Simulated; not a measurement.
# TiOs from its elements: all-electron against pseudopotential results

```yaml
crystal:
  lattice:
    - [3.09428, 0.00000, 0.00000]
    - [0.00000, 3.09428, 0.00000]
    - [0.00000, 0.00000, 3.09428]
  atoms:
    - { symbol: Ti, position: [0.50000, 0.50000, 0.50000] }
    - { symbol: Os, position: [0.00000, 0.00000, 0.00000] }
```

The cell comes from a relaxation on PAW files under the same functional, begun from a database entry that needn't be the ground state.

All numbers are PBE results (scalar-relativistic) from the program, with a Γ-centred 13×13×13 k mesh, Fermi–Dirac smearing of 0.05 eV, no spin polarisation. Methods: LAPW: all electrons, basis error target 0.5 meV/atom; PAW: frozen-core files, cutoff 420 eV; norm-conserving: pseudopotentials, cutoff 1155 eV.

The elements are taken as Os hcp, Ti hcp, each relaxed on PAW files under the same functional and computed by the same method as the compound; zero-point and thermal terms are left out.

Spin–orbit coupling is left out, which matters for the heavy atoms. The norm-conserving files are those that the library serves for this functional.

**Question.** Give the formation energy by each method, with the residual pressure at this cell and the LAPW gap.

**Answer.** 

| method | ΔE(formation) (eV/atom) | P at this cell (GPa) | gap (eV) |
| --- | --- | --- | --- |
| LAPW | -0.703 | -0.03 | 0.00 |
| PAW | -0.703 | -0.01 | – |
| norm-conserving | -0.703 | 0.02 | – |

**Question.** Give the LAPW value for one formula unit in kJ/mol.

**Answer.** -0.703 eV/atom × 2 atoms × 96.485 kJ/(mol·eV) = -135.7 kJ/mol, at zero temperature and without zero-point motion.

Run times: 3 timed runs behind this (inputs of 2 atoms) needed 2.6 to 40 s of wall time each, on one thread of Arm Neoverse V2. Launch command: `dft run input.yaml --threads 1 --pin off --max-ram 2048MiB --backend cpu --events-out ev --progress --plain --runs-dir out`. The hosts were shared, and the program was a development build.
